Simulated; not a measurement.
# Ge12Se12 slab: levels of theory, part 2 of 2

The task, for Ge12Se12 slab: compare levels of theory; the runs are relaxing the atoms and single point.

DFT PBE+D3(BJ), scalar-relativistic, plane waves, PAW, and further levels as typed in the inputs.

**3. Single point: PBE, mesh 10×10×1**

It takes the final geometry of step 2.

A dipole layer in the vacuum cancels the field that periodic copies would set up if the slab's two faces differ.

input.yaml reads:

```yaml
crystal:
  lattice:
    - [3.83, 0.0, 0.0]
    - [0.0, 4.38, 0.0]
    - [0.0, 0.0, 45.75882]
  atoms:
    - { symbol: Ge, position: [0.75, 0.9008114676, 0.1691516598] }
    - { symbol: Se, position: [0.25, 0.4999956651, 0.1714097093] }
    - { symbol: Se, position: [0.75, -0.0022122506, 0.2239644757] }
    - { symbol: Ge, position: [0.25, 0.3966166984, 0.2270607183] }
    - { symbol: Ge, position: [0.75, 0.6142770738, 0.2882475824] }
    - { symbol: Se, position: [0.25, 1.007660474, 0.2935149125] }
    - { symbol: Se, position: [0.75, 0.5074770832, 0.3439081682] }
    - { symbol: Ge, position: [0.25, 0.1139266202, 0.3492215472] }
    - { symbol: Ge, position: [0.75, 0.8871361683, 0.4090559243] }
    - { symbol: Se, position: [0.25, 0.4939547383, 0.4143358891] }
    - { symbol: Se, position: [0.75, -0.0062325338, 0.4648078851] }
    - { symbol: Ge, position: [0.25, 0.3869004799, 0.4700879715] }
    - { symbol: Ge, position: [0.75, 0.6130995201, 0.5299120285] }
    - { symbol: Se, position: [0.25, 1.0062325338, 0.5351921149] }
    - { symbol: Se, position: [0.75, 0.5060452617, 0.5856641109] }
    - { symbol: Ge, position: [0.25, 0.1128638317, 0.5909440757] }
    - { symbol: Ge, position: [0.75, 0.8860733798, 0.6507784528] }
    - { symbol: Se, position: [0.25, 0.4925229168, 0.6560918318] }
    - { symbol: Se, position: [0.75, -0.007660474, 0.7064850875] }
    - { symbol: Ge, position: [0.25, 0.3857229262, 0.7117524176] }
    - { symbol: Ge, position: [0.75, 0.6033833016, 0.7729392817] }
    - { symbol: Se, position: [0.25, 1.0022122506, 0.7760355243] }
    - { symbol: Se, position: [0.75, 0.5000043349, 0.8285902907] }
    - { symbol: Ge, position: [0.25, 0.0991885324, 0.8308483402] }
scf:
  occupations: { method: gaussian, width: 0.01 }
  n_extra_bands: 4
output: {}
kpoints:
  mp_grid: { grid: [10, 10, 1] }
  band_path:
    path: [[[0, 0, 0], [0.5, 0, 0]], [[0, 0, 0], [0, 0.5, 0]]]
    npoints: 21
efield:
  axis: 3
  dipole_correction: true
hamiltonian:
  xc: pbe
```

The run is started by

```sh
dft run input.yaml --threads 4 --pin off --max-ram 11264MiB --backend cpu --events-out ev --progress --plain --runs-dir out
```

The log of the run, cut to the lines that bear on the results:

```text
Warning: RAYON_NUM_THREADS=4 ignored (pool sized by the plan → 4); use --threads N
scf.n_extra_bands = 4 over 180 filled bands (N_el = 360.0): the run solves 184 bands
[...]
Pseudopotentials: kind: paw
Pseudopotential: Ge, paw, valence charge 14, recommended cutoff 420 eV (normal), Ge.paw
Pseudopotential: Se, paw, valence charge 16, recommended cutoff 420 eV (normal), Se.paw
Functional definition: PBE
[...]
Crystal: 24 atoms, lattice volume = 767.623 Å³
Basis set: ecut = 420 eV, 15031 PW (Γ)
Bands: 184, of which v1, the nominal top of the filled ones, is band 180 counted from 1 (179 counted from 0)
Symmetry: 2 space group operations
k-points: 36 of 100 (time reversal used)
[...]
SCF iter   1: F=—  HF=-117173.927210 eV  |F-HF|=—  |Δ(HF+E_count)|=         —  Δρ=1.47e-3  dr2=1.05e-1  ethr=1.77e-3  p=0.000 e·Å  D=2.79e-14 V/Å  ΔV_dip=-0.00 eV  dr2_dipole=1.73e-8  V_vac-E_F(+/−)=4.16/4.16 eV  ⟨swp⟩=6.0  Hψ=26191  notcnv=0
[...]
SCF iter  10: F=-117173.911054 eV  HF=-117173.911054 eV  |F-HF|=5.95e-8  |Δ(HF+E_count)|=   7.67e-9  Δρ=1.39e-6  dr2=4.75e-8  ethr=2.78e-11  p=0.000 e·Å  D=6.48e-6 V/Å  ΔV_dip=-0.00 eV  dr2_dipole=2.58e-8  V_vac-E_F(+/−)=4.18/4.18 eV  ⟨swp⟩=1.1  Hψ=14294  notcnv=0
[...]
NSCF: frozen V_eff on 44 k-points
[...]
SCF converged after 10 iterations
Free energy (F): -117173.911054 eV
[...]
E sigma→0 (E₀):  -117173.911054 eV
Fermi energy:    5.296773 eV
Dipole field:    D = -0.000104 V/Å  (p = -0.000440 e·Å, saw-weighted, corrected)
Work function:   Φ+ = 4.1810 eV   Φ− = 4.1762 eV
Levels:          The Fermi level and band energies are counted from a zero that moves with the ramp; work functions are not
[...]
--- Band table (eV; the first three rows and the last of 36) ---
[...]
```

It took 8.5 min on 4 threads of Arm Neoverse V1, shared host; peak memory 5.3 GiB.

**4. Single point: PBE with spin-orbit coupling**

It takes the final geometry of step 2.

Changes to input.yaml since step 3:

```diff
@@ -44 +44,5 @@
   xc: pbe
+  pseudopotentials: { kind: paw_fr }
+magnetization:
+  noncollinear: true
+  spin_orbit: true
```

The run is started by

```sh
dft run input.yaml --threads 4 --pin off --max-ram 11264MiB --backend cpu --events-out ev --progress --plain --runs-dir out
```

The log of the run:

```text
Warning: RAYON_NUM_THREADS=4 ignored (pool sized by the plan → 4); use --threads N
scf.n_extra_bands = 4 over 360 filled bands (N_el = 360.0): the run solves 364 bands
[... 1 set-up line as earlier in the session ...]
Pseudopotentials: kind: paw_fr
Pseudopotential: Ge, paw_fr, valence charge 14, recommended cutoff 420 eV (normal), Ge.paw#standard-fr
Pseudopotential: Se, paw_fr, valence charge 16, recommended cutoff 420 eV (normal), Se.paw#standard-fr
[... 5 set-up lines as earlier in the session ...]
non-collinear run that drives no moment, with spin-orbit: no starting moment large enough to seed its density (crystal.atoms[].spin), no starting occupations that ask for one, no magnetisation constraint and no magnetic field, so the semilocal B_xc is pinned to zero
Crystal: 24 atoms, lattice volume = 767.623 Å³
Basis set: ecut = 420 eV, 15031 PW (Γ)
Bands: 364, of which v1, the nominal top of the filled ones, is band 360 counted from 1 (359 counted from 0)
Symmetry: 2 space group operations + 2 with time reversal
k-points: 36 of 100 (time reversal used)
Projection manifold: j_resolved (fully-relativistic pseudo-atomic orbitals)
Non-local potential: Ge, projectors of the file, l = 0: 2, l = 1: 4, l = 2: 6, l = 3: 2
Non-local potential: Se, projectors of the file, l = 0: 2, l = 1: 4, l = 2: 6, l = 3: 2
[... 2 set-up lines as earlier in the session ...]
PAW one-centre angular grid: Se, 590 points (default); XC on 96 Gauss nodes
Initial density: superposition of atomic densities (neutral atoms: chi_scale 0, normalization atom)
[... 2 set-up lines as earlier in the session ...]
iter 1 solved again at ethr=1.40e-3 eV; its pass at ethr=3.10e-3 eV (dr2=5.03e0 eV) is discarded
SCF iter   1: F=—  HF=-117178.153954 eV  |F-HF|=—  |Δ(HF+E_count)|=         —  Δρ=2.20e-2  dr2=5.01e0  dr2_m=0.00e0 (ungated)  ethr=1.40e-3  |M|=0.00e0 ∫|m|=0.00e0 μB  |m|>n=0.0e0 m-floor=0.0e0 τ_xc=0.0e0  β_m=0.30  p=0.000 e·Å  D=4.06e-14 V/Å  ΔV_dip=-0.00 eV  dr2_dipole=4.56e-9  V_vac-E_F(+/−)=5.25/5.25 eV  ⟨swp⟩=1.0  Hψ=57257  notcnv=0
efield: sawtooth ramp at fractional position 0.9500 (placed from the atoms, in the widest stretch of the axis that holds none; the zero of the levels goes with the place), width 0.1000; the density the first Hamiltonian is built on has a dipole p = 0.000 e·Å; the dipole correction subtracts the counter field D = 4.06e-14 V/Å, which shifts the + side's vacuum level by -0.00 eV against the − side's; the planar-averaged density in the ramp window peaks in size at 2.3e-5 e/Å³
preconditioner: auto → Resta (q_TF=auto, 2.405 Å⁻¹)  ε∞=2.6  [insulator: Δε(μ)=0.890 eV  Ē_g=16.285 eV  σ=0.010 eV  W_gap=1.00  n_scr=202 (ndim 8)  ℏωp=20.8 eV  f_vac=0.270  D(μ)=0.00/eV (n_scr^D=0)  ε∞_Penn≈2.6  vacuum switching on, ρ_ref=1.9e-2 e/Å³]
spin=Noncollinear: Resta preconditioning applied to the charge; magnetization (m_x, m_y, m_z) channels mix plain (no charge-response kernel on spin).
SCF iter   2: F=—  HF=-117177.310279 eV  |F-HF|=—  |Δ(HF+E_count)|=   8.44e-1  Δρ=1.46e-2  dr2=1.75e0  dr2_m=0.00e0 (ungated)  ethr=1.39e-3  |M|=0.00e0 ∫|m|=0.00e0 μB  |m|>n=0.0e0 m-floor=0.0e0 τ_xc=0.0e0  β_m=0.50  p=0.000 e·Å  D=5.18e-6 V/Å  ΔV_dip=-0.00 eV  dr2_dipole=2.67e-11  V_vac-E_F(+/−)=4.85/4.85 eV  ⟨swp⟩=2.9  Hψ=15870  notcnv=0
SCF iter   3: F=—  HF=-117177.056407 eV  |F-HF|=—  |Δ(HF+E_count)|=   2.54e-1  Δρ=4.74e-3  dr2=2.53e-1  dr2_m=0.00e0 (ungated)  ethr=4.85e-4  |M|=0.00e0 ∫|m|=0.00e0 μB  |m|>n=0.0e0 m-floor=0.0e0 τ_xc=0.0e0  β_m=0.59  p=-0.000 e·Å  D=-5.58e-7 V/Å  ΔV_dip=0.00 eV  dr2_dipole=3.18e-8  V_vac-E_F(+/−)=4.57/4.57 eV  ⟨swp⟩=4.0  Hψ=17954  notcnv=0  defer=4
SCF iter   4: F=—  HF=-117177.106620 eV  |F-HF|=—  |Δ(HF+E_count)|=   5.02e-2  Δρ=2.33e-3  dr2=6.48e-1  dr2_m=0.00e0 (ungated)  ethr=7.01e-5  |M|=0.00e0 ∫|m|=0.00e0 μB  |m|>n=0.0e0 m-floor=0.0e0 τ_xc=0.0e0  β_m=0.47  p=0.000 e·Å  D=2.85e-5 V/Å  ΔV_dip=-0.00 eV  dr2_dipole=5.97e-7  V_vac-E_F(+/−)=3.77/3.78 eV  ⟨swp⟩=7.2  Hψ=23256  notcnv=0  defer=40  recentre
```

It took 29 min on 4 threads of Arm Neoverse V1, shared host.

Time ran out before the run ended; nothing from it is used below.

**5. Single point: LDA, no spin**

It takes the final geometry of step 2.

Changes to input.yaml since step 4:

```diff
@@ -43,6 +43,2 @@
 hamiltonian:
-  xc: pbe
-  pseudopotentials: { kind: paw_fr }
-magnetization:
-  noncollinear: true
-  spin_orbit: true
+  xc: lda
```

The run is started by

```sh
dft run input.yaml --threads 4 --pin off --max-ram 11264MiB --backend cpu --events-out ev --progress --plain --runs-dir out
```

The log of the run, cut to the lines that bear on the results:

```text
Warning: RAYON_NUM_THREADS=4 ignored (pool sized by the plan → 4); use --threads N
scf.n_extra_bands = 4 over 180 filled bands (N_el = 360.0): the run solves 184 bands
[...]
[... 3 set-up lines as earlier in the session ...]
Functional definition: SPW92
[...]
Crystal: 24 atoms, lattice volume = 767.623 Å³
Basis set: ecut = 420 eV, 15031 PW (Γ)
Bands: 184, of which v1, the nominal top of the filled ones, is band 180 counted from 1 (179 counted from 0)
[... 1 set-up line as earlier in the session ...]
k-points: 36 of 100 (time reversal used)
[...]
SCF iter   1: F=—  HF=-115192.238122 eV  |F-HF|=—  |Δ(HF+E_count)|=         —  Δρ=3.89e-3  dr2=1.35e-1  ethr=1.77e-3  p=0.000 e·Å  D=2.79e-14 V/Å  ΔV_dip=-0.00 eV  dr2_dipole=1.94e-8  V_vac-E_F(+/−)=4.52/4.52 eV  ⟨swp⟩=6.0  Hψ=26156  notcnv=0
[...]
SCF iter  11: F=-115192.194578 eV  HF=-115192.194578 eV  |F-HF|=2.14e-8  |Δ(HF+E_count)|=   3.47e-8  Δρ=9.37e-7  dr2=1.27e-8  ethr=2.78e-11  p=-0.000 e·Å  D=-8.59e-7 V/Å  ΔV_dip=0.00 eV  dr2_dipole=5.68e-10  V_vac-E_F(+/−)=4.46/4.46 eV  ⟨swp⟩=3.7  Hψ=17165  notcnv=0
[...]
NSCF: frozen V_eff on 44 k-points
[...]
SCF converged after 11 iterations
Free energy (F): -115192.194578 eV
[...]
E sigma→0 (E₀):  -115192.194578 eV
Fermi energy:    4.963923 eV
Dipole field:    D = 0.000016 V/Å  (p = 0.000066 e·Å, saw-weighted, corrected)
Work function:   Φ+ = 4.4629 eV   Φ− = 4.4636 eV
Levels:          The Fermi level and band energies are counted from a zero that moves with the ramp; work functions are not
[...]
--- Band table (eV; the first three rows and the last of 36) ---
[...]
```

It took 8.4 min on 4 threads of Arm Neoverse V1, shared host; peak memory 5.3 GiB.

**6. Summary of results**

This closing draws on all 2 parts.

```
step       level   k mesh  energy (eV)  gap on the mesh (eV)     time
   2  PBE+D3(BJ)    8×8×1  -117182.021                  0.64   11 min
   3         PBE  10×10×1  -117173.911                  0.64  8.5 min
   5         LDA  10×10×1  -115192.195                  0.59  8.4 min
```

Totals of different systems or levels have different zeros; only balanced differences at one level mean anything.

**Reading.** The rows set the runs side by side; convergence of the settings was not tested in this session.

These are semilocal Kohn-Sham gaps, which aren't the measured quantity. Such gaps usually fall short of the measured ones.
